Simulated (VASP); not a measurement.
Set up this calculation in VASP 6.6.1, as the native input.

```
Task                   : single point
Functional             : PBE
Potentials or basis    : VASP PAW PBE potentials, release 64 (Cs_sv, I)
Cutoff                 : 520 eV
k mesh                 : 4 × 4 × 4
Occupations            : gaussian, width 0.1 eV
Spin                   : no spin polarisation
Dipole correction      : no
Further INCAR settings : ALGO = Normal; EDIFF = 1e-06; NBANDS = 26
```

The structure of CsI4 lies in POSCAR:

```
CsI4
1.0
    0.0000000000      4.3205045900      4.3205045900
    4.3205045900      0.0000000000      4.3205045900
    4.3205045900      4.3205045900      0.0000000000
Cs I
1 4
Direct
    0.7500000000      0.7500000000      0.7500000000
    0.1687207100      0.1687207100      0.1687207100
    0.1687207100      0.1687207100      0.4938378600
    0.1687207100      0.4938378600      0.1687207100
    0.4938378600      0.1687207100      0.1687207100
```

The cell was built by a generator and needn't be a form met in nature.

The cell isn't the ideal one: random cell by space group and Wyckoff sites (F-43m, No. 216).

These files were run (other wordings do the same):

INCAR

```
PREC = Accurate
ENCUT = 520
EDIFF = 1E-6
ISMEAR = 0
SIGMA = 0.1
LREAL = F
LASPH = T
NELM = 100
ALGO = Normal
ISIF = 2
LWAVE = F
LCHARG = F
GGA = PE
NBANDS = 26
```

KPOINTS

```
Automatic mesh
0
Gamma
  4 4 4
```

Potentials or basis: VASP PAW PBE potentials, release 64 (Cs_sv, I).

Launch:

```console
$ cat potpaw_PBE.64/Cs_sv/POTCAR potpaw_PBE.64/I/POTCAR > POTCAR
$ mpirun -np 1 vasp_std > vasp.out
```

It gave:

* Pressure: 146.3 GPa
* Largest force: 91.099 eV/Å
* Band gap on the k mesh: none (metal or under the smearing width)

Caveat: the pressure on the cell as given is tens of GPa; an odd number of electrons without spin polarisation forces a metal; a magnetic or distorted state may lie lower.

Wall time 33 s on 1 thread of AMD EPYC 9R45 (Zen 5), on a shared host, peak memory 0.27 GiB.
